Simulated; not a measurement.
# Energy ranking of MgCd2Te3 structures

Computed with an electronic-structure code, DFT PBE, scalar-relativistic, plane waves, PAW. All cells share a 420 eV cutoff and Γ-centred k meshes spaced at most about 0.3 Å⁻¹ (about 0.25 or finer for metals, 2π included). No spin polarisation.

Formation energies are uncorrected and refer to the elements' standard structures at the same level.

All energies are static (0 K, no zero-point motion). Only the structures computed here compete, so a lower one can exist. Spin–orbit coupling, which can matter for Te, is left out. Kohn–Sham gaps at this level usually fall short of measured ones. The missing spin–orbit coupling can work the other way here. The reference form of Te is held partly by dispersion forces, which this level lacks.

Invented guesses were relaxed alike, and ends that match in structure were merged. ΔE counts from the first row. Coordination counts Te atoms around Cd and Mg (those within 1.25 times the shortest such distance or 1.15 times the sum of covalent radii; the shortest distance is added where it is long for a bond). The ends were matched against large subsets of the Crystallography Open Database and the Materials Project, so a missing match doesn't prove that a structure is unreported.

```
#                              reached from  type and space group  atoms  Å³/atom            coordination  ΔE (meV/atom)  gap on mesh (eV)  in databases
1       a cell proposed by chemical analogy       I-4m2 (No. 119)      6     35.6              Mg 4, Cd 4              0              1.10      no match
2       a cell proposed by chemical analogy        P3m1 (No. 156)      6     35.6              Mg 4, Cd 4              1              1.00      no match
3  Li2HfO3 type (C2/m), changed on relaxing         Cmmm (No. 65)      6     31.4              Mg 6, Cd 5            153              0.00      no match
4                     YCo3Ni2 type (P6/mmm)      P6/mmm (No. 191)      6     32.0  Mg 12 from 4.2 Å, Cd 6            824              0.00      no match
```

The first two are tied within the noise. The first: Space group I-4m2 (No. 119), tetragonal, a = 4.661 Å, c = 19.682 Å. Mg is surrounded by 4 Te at 2.82 Å; Cd has 4 Te at 2.86–2.87 Å; Te on a site of symmetry 2mm has 2 Mg at 2.82 Å and 2 Cd at 2.87 Å; Te on a site of symmetry -4m2 is surrounded by 4 Cd at 2.86 Å. Its energy over the elements is −0.602 eV/atom. A negative formation energy is needed for stability but isn't enough: competing phases decide. An observed structure of this formula, if there is one, may be missing.

```
Mg Cd Te
1.0
    -2.33040    2.33040    9.84085
     2.33040   -2.33040    9.84085
     2.33040    2.33040   -9.84085
Mg Cd Te
1 2 3
Direct
  0.00000 0.00000 0.00000
  0.33437 0.33437 0.00000
  0.66563 0.66563 0.00000
  0.91918 0.41918 0.50000
  0.58082 0.08082 0.50000
  0.25000 0.75000 0.50000
```

The second: Space group P3m1 (No. 156), trigonal, a = 4.659 Å, c = 11.373 Å. Mg is surrounded by 4 Te at 2.82–2.83 Å; around Cd on its first site lie 4 Te at 2.86 Å; Cd on its second site has 4 Te at 2.86–2.87 Å; Te on its first site is surrounded by 1 Mg at 2.82 Å and 3 Cd at 2.86 Å; 2 more sites not described. Counting Te atoms around Cd and Mg, the first and the second both have Mg 4, Cd 4. Cells relaxed within their symmetry can be saddle points.

```
CELL_PARAMETERS angstrom
4.65862 0.00000 0.00000
-2.32931 4.03448 0.00000
0.00000 0.00000 11.37312
ATOMIC_POSITIONS crystal
Mg 0.00000 0.00000 0.25157
Cd 0.66667 0.33333 0.91796
Cd 0.33333 0.66667 0.58125
Te 0.00000 0.00000 0.00352
Te 0.33333 0.66667 0.32909
Te 0.66667 0.33333 0.66660
```
